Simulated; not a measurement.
**Which starts lead to the lowest NbWS4 cell?**

Computed with DFT PBE, scalar-relativistic, plane waves, PAW. Each cell gets a short relaxation within its symmetry: 420 eV, a coarse mesh through Γ, smearing of 0.15 eV, at most 16 steps to 0.08 eV/Å and 0.8 GPa. No spin polarisation. Energies are free energies per atom, good to about 0.1 eV/atom between metallic cells, end volumes are rough, and groups of ends are read at 0.1 Å.

The candidates are structure types from databases with the species swapped, cells proposed by chemical analogy and random cells on Wyckoff sites, with guessed sizes.

| # | made from | sites | V start (Å³/atom) |
| --- | --- | --- | --- |
| 1 | GaPO4 cell (I-4) | Nb 2a; W 2d; S 8g | 25.4 |
| 2 | LiYGa4 cell (P-6m2) | Nb 1b; W 1a; S 2i, 2h | 21.7 |
| 3 | EuCu4Pd cell (P-6m2) | Nb 1e; W 1a; S 1c, 3k | 21.0 |
| 4 | NbVH4 cell (P4/mmm) | Nb 1a; W 1d; S 4i | 17.3 |
| 5 | Ti4CuAg cell (P4/mmm) | Nb 1d; W 1a; S 2h, 2g | 22.9 |
| 6 | random sites (P-43m) | Nb 1a; W 1b; S 4e | 24.5 |
| 7 | B4OsW cell (P-6m2) | Nb 1a; W 1f; S 2g, 2i | 18.8 |
| 8 | random sites (Cmmm) | Nb 2b; W 2c; S 8o | 21.7 |
| 9 | proposed by analogy (P-6m2) | Nb 1a; W 1d; S 2h, 2g | 20.3 |
| 10 | random sites (P6mm) | Nb 1a; W 1a; S 3c, 1a | 24.3 |
| 11 | proposed by analogy (R3m) | Nb 3a; W 3a; S 3a, 3a, 3a, 3a | 20.3 |
| 12 | proposed by analogy (P-6m2) | Nb 1a; W 1b; S 2h, 2i | 20.3 |
| 13 | TiVO4 cell (F222) | Nb 4d; W 4a; S 8h, 8g | 23.0 |
| 14 | random sites (Cmmm) | Nb 2a; W 2c; S 4g, 4e | 20.7 |
| 15 | random sites (P4/mmm) | Nb 1a; W 1c; S 1d, 2e, 1b | 23.3 |
| 16 | random sites (I4/mmm) | Nb 2a; W 2b; S 8i | 20.9 |
| 17 | ZrTaTe4 cell (P-3m1) | Nb 1b; W 1a; S 2d, 2d | 22.9 |
| 18 | CeCuPt4 cell (P-6m2) | Nb 1a; W 1e; S 1c, 3k | 21.6 |
| 19 | proposed by analogy (Pmma) | Nb 2e; W 2f; S 4i, 4j | 20.3 |
| 20 | proposed by analogy (Pm) | Nb 1a; W 1b; S 1b, 1b, 1a, 1a | 20.3 |
| 21 | random sites (P-6m2) | Nb 1b; W 1f; S 2h, 1d, 1a | 22.9 |

Question: Rank the ends, and say which starts fall together.

Answer: The lowest end has space group R3m (No. 160) and 20.6 Å³/atom; only candidate 11 reaches it. The lowest start before relaxing, candidate 11, is that one. 4 other ends lie within 0.1 eV/atom of it, so the top isn't resolved yet.

```
 #  E start (eV/atom)  E end (eV/atom)  end group  V end (Å³/atom)       finished  same end as
11               0.01             0.00        R3m             20.6            yes            -
20               0.01             0.00         Pm             21.4            yes            -
19               0.01             0.00       Pmma             22.5            yes            -
 7               2.23             0.00      P-6m2             19.8            yes            -
 9               0.01             0.00      P-6m2             21.0            yes            7
12               0.01             0.00      P-6m2             21.1            yes            -
 2               2.23             0.12      P-6m2             16.9  stopped early            -
17               0.33             0.16      P-3m1             20.6            yes            -
 5               2.01             0.38     P4/mmm             19.6            yes            -
13               0.50             0.47      I-4m2             22.6            yes            -
 1               2.86             0.58        I-4             25.0            yes            -
 6               2.11             0.62      P-43m             24.1            yes            -
 4               0.70             0.66     P4/mmm             17.6            yes            -
 8               1.89             1.01       Cmmm             31.6            yes            -
14               4.51             1.53       Cmmm             19.3  stopped early            -
10               1.98             1.67       P6mm             27.4            yes            -
 3               2.18             1.80      P-6m2             16.7            yes            -
18               2.34             2.00      P-6m2             16.7            yes            -
21               2.21             2.16      P-6m2             21.2            yes            -
16               4.12             2.19     I4/mmm             22.5            yes            -
15               2.97             2.24     P4/mmm             19.5            yes            -
```

Energies count from the lowest end; groups are read at 0.1 Å. Cells stopped early, at the step cap or the time limit, are upper bounds. Ends are matched loosely, so a merged end can be a slightly distorted copy, and ends listed apart can be strained forms of one structure.

Weakly bound directions are ill-defined at this level, which has no dispersion term (R3m, Pm, Pmma, P-6m2), and this can change margins and order among such cells. Spin–orbit coupling, which can matter for W, is left out. A magnetic state wasn't ruled out in cells without spin, among them R3m, P-6m2. The runs shown took about 20 CPU minutes on Intel(R) Xeon(R) Processor @ 2.50GHz (Skylake/Cascade Lake), a shared host. Some structure types and database cells were kept out of the candidates from the start, so a known form may be missing.
